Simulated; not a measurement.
A trial structure of Ge was built thus: 4-, 6-connected net of one element (Fmmm, No. 69). Its size is a rough estimate.

```
CELL_PARAMETERS angstrom
0.00000 2.43549 4.15820
2.37557 0.00000 4.15820
2.37557 2.43549 0.00000
ATOMIC_POSITIONS crystal
Ge 0.50000 0.50000 0.50000
Ge 0.00000 0.50000 0.00000
Ge 0.50000 0.00000 0.50000
```

Method: DFT PBE, scalar-relativistic, plane waves, PAW. Cutoff 420 eV, Gaussian smearing, Γ-centred meshes. Cell and atoms relax first on a coarse mesh and then on a finer one. In between, the cell is made exact in the group found at 0.06 Å. In metals the finer mesh still leaves noise of several meV/atom or more. The steps can't lower the symmetry of their start. No spin polarisation.

A guess keeps its type if space group and coordination stay and the shape of the cell changes little (axis ratios within about 15 %, angles within 6°); the volume may change.

**Question.** Will the relaxed cell still be of the starting type?

**Answer.** It keeps its type. The symmetry stays Fmmm (No. 69). The volume per atom grows by 40.7 %, from 16.0 to 22.6 Å³. The shortest distance goes from 2.38 Å (Ge–Ge) to 2.67 Å (Ge–Ge). Counting neighbours within 15 % of an atom's shortest distance, the start has Ge 4/6 and the end Ge 4/6.

The last run used a 14×14×14 mesh for its 3-atom cell and Gaussian smearing of 0.10 eV. Symmetry constrained the relaxation, so the result can be a saddle point. Another cell of Ge relaxed alike, in Fd-3m, lies 0.49 eV/atom lower, so this cell isn't the stable form at this level.

In counts of neighbours, a slash parts the counts of unlike sites.

Wall-clock times, where recorded: PBE single point (3 atoms), 3.1 s; PBE cell relaxation (3 runs, 2 to 3 atoms), 34 s to 2.4 min each. They ran on one thread of Arm Neoverse V1 or Arm Neoverse V2. Launch command: `dft run input.yaml --threads 1 --pin off --max-ram 2560MiB --backend cpu --events-out ev --progress --plain --runs-dir out`. The times give a sense of scale, and aren't a controlled comparison. The hosts were shared, so the times are rough. The program was a development build.
